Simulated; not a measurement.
Level of theory: DFT PBE, scalar-relativistic, plane waves, PAW. Cutoff 420 eV, Γ-centred meshes of about 0.25 Å⁻¹ or finer for metals and 0.3 Å⁻¹ for insulators (2π included), Gaussian smearing. No spin polarisation.

Temperature and zero-point effects are left out.

Compare these two cells of Ge2Bi2S, each relaxed at this level.

A.

```
Ge Bi S
1.0
    -2.17289    6.03574    3.09910
     2.17289   -6.03574    3.09910
     2.17289    6.03574   -3.09910
Ge Bi S
2 2 1
Direct
  0.67542 0.02138 0.65404
  0.36733 0.02138 0.34596
  0.09645 0.23478 0.86167
  0.37311 0.23478 0.13833
  0.73769 0.23769 0.50000
```

B.

```
Ge Bi S
1.0
     3.27194    0.00000    0.00000
     0.00000    6.02267    0.00000
     0.00000    0.00000    6.83273
Ge Bi S
2 2 1
Direct
  0.00000 0.00000 0.77678
  0.00000 0.00000 0.22322
  0.00000 0.50000 0.77453
  0.00000 0.50000 0.22547
  0.50000 0.00000 0.50000
```

Task: Which form is favoured at zero pressure, and by what margin per atom?

Result: A is lower, by 109 meV/atom. A has space group Imm2 (No. 44), 32.5 Å³/atom and no gap on its mesh; B has space group Pmmm (No. 47), 26.9 Å³/atom and no gap. Counting Bi or Ge atoms around S (for each partner element, those within 1.25 times its shortest distance or 1.15 times the sum of covalent radii, where it is the nearest in units of that sum or under 1.3), A has S 2 and B has S 4. The lower one is the more open, so pressure narrows the difference. In A, Ge has 1 S at 2.29 Å and 3 Bi at 2.81–2.83 Å; around Bi lie 3 Ge at 2.81–2.83 Å and 1 Bi at 3.34 Å; S has 2 Ge at 2.29 Å. In B, around Ge lie 2 S at 2.50 Å and 2 Bi at 3.01 Å; Bi has 2 Ge at 3.01 Å, 1 Bi at 3.08 Å and 2 Bi at 3.27 Å; around S lie 4 Ge at 2.50 Å. Both come from trial cells of a structure search, whose lowest cell (Cmc2_1, 31.6 Å³/atom) lies 11 meV/atom below the lower of the two.

Spin–orbit coupling, which can matter for Bi, is left out. The zero gap of Imm2 may come from the functional, which often closes small gaps, or the cell may be a true semimetal. Cells relaxed within their symmetry can be saddle points. Some structure types and database cells were kept out of the candidates from the start, so a known form may be missing.

Run times: 3 of the runs behind this (PBE cell relaxation; inputs of 5 to 10 atoms) took 1.7 to 6.3 min of wall time each, on one thread of Intel Xeon 6975P-C (Granite Rapids). Launch command: `dft run input.yaml --threads 1 --pin off --max-ram 2560MiB --backend cpu --events-out ev --progress --plain --runs-dir out`. The hosts were shared with other jobs. The program was a development build.
